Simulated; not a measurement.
Level of theory: DFT PBE, scalar-relativistic, plane waves, PAW. All cells share a 420 eV cutoff and Γ-centred k meshes spaced about 0.3 Å⁻¹ or finer (0.25 for metals, 2π included). No spin polarisation.

Temperature and zero-point effects are left out.

Two relaxed structures of Na₂PbSe:

A.

```cif
data_structure
_symmetry_space_group_name_H-M 'P4/nmm:1'
_symmetry_Int_Tables_number 129
_cell_length_a 4.5017
_cell_length_b 4.5017
_cell_length_c 11.0366
_cell_angle_alpha 90.000
_cell_angle_beta 90.000
_cell_angle_gamma 90.000
_cell_volume 223.66
loop_
_atom_site_label
_atom_site_type_symbol
_atom_site_symmetry_multiplicity
_atom_site_Wyckoff_symbol
_atom_site_fract_x
_atom_site_fract_y
_atom_site_fract_z
_atom_site_occupancy
Na1 Na 2 c 0.00000 0.50000 0.93427 1
Na2 Na 2 b 0.00000 0.00000 0.50000 1
Pb1 Pb 2 c 0.00000 0.50000 0.25174 1
Se1 Se 2 c 0.50000 0.00000 0.32165 1
```

B.

```cif
data_structure
_symmetry_space_group_name_H-M 'P4/mmm'
_symmetry_Int_Tables_number 123
_cell_length_a 4.8276
_cell_length_b 4.8276
_cell_length_c 4.4035
_cell_angle_alpha 90.000
_cell_angle_beta 90.000
_cell_angle_gamma 90.000
_cell_volume 102.63
loop_
_atom_site_label
_atom_site_type_symbol
_atom_site_symmetry_multiplicity
_atom_site_Wyckoff_symbol
_atom_site_fract_x
_atom_site_fract_y
_atom_site_fract_z
_atom_site_occupancy
Na1 Na 2 f 0.00000 0.50000 0.00000 1
Pb1 Pb 1 d 0.50000 0.50000 0.50000 1
Se1 Se 1 b 0.00000 0.00000 0.50000 1
```

Question: Which is lower in energy, and by how much?

Answer: A is lower, by 7 meV/atom. A has space group P4/nmm (No. 129), 28.0 Å³/atom and no gap on its mesh; B has space group P4/mmm (No. 123), 25.7 Å³/atom and no gap. Counting Na or Pb atoms around Se (for each partner element, those within 1.25 times its shortest distance or 1.15 times the sum of covalent radii, where it is the nearest in units of that sum or under 1.3; a plus sign parts groups by distance over the sum of covalent radii), A has Se 5+4 and B has Se 12. The lower one is the more open, so pressure narrows the difference. In A, around Na on a site of symmetry 4mm lie 1 Se at 2.82 Å, 4 Na at 3.50 Å, 1 Pb at 3.50 Å and 4 Pb at 3.79 Å; around Pb lie 4 Se at 3.28 Å, 5 Na at 3.50–3.55 Å and 4 Na at 3.79 Å; around Se lie 5 Na at 2.82–2.99 Å and 4 Pb at 3.28 Å; 1 more site not described. In B, around Na lie 4 Pb at 3.27 Å, 4 Se at 3.27 Å and 4 Na at 3.41 Å; Pb is surrounded by 8 Na at 3.27 Å and 4 Se at 3.41 Å; Se has 8 Na at 3.27 Å and 4 Pb at 3.41 Å. Both come from trial cells of a structure search, whose lowest cell (Cm, 26.2 Å³/atom) lies 79 meV/atom below the lower of the two.

The k mesh leaves some 4 meV/atom of noise in the energy of each metallic cell. Spin–orbit coupling, which can matter for Pb, is left out. Cells relaxed within their symmetry can be saddle points. Some types were kept out of the candidates beforehand, so the set may lack a known form.

Cost: 3 of the runs behind this (PBE cell relaxation; inputs of 4 to 8 atoms) took 4.4 to 14 min of wall time each, on one thread of Arm Neoverse N1. Launch command: `dft run input.yaml --threads 1 --pin off --max-ram 2560MiB --backend cpu --events-out ev --progress --plain --runs-dir out`. The hosts were shared with other jobs. The program was a development build.
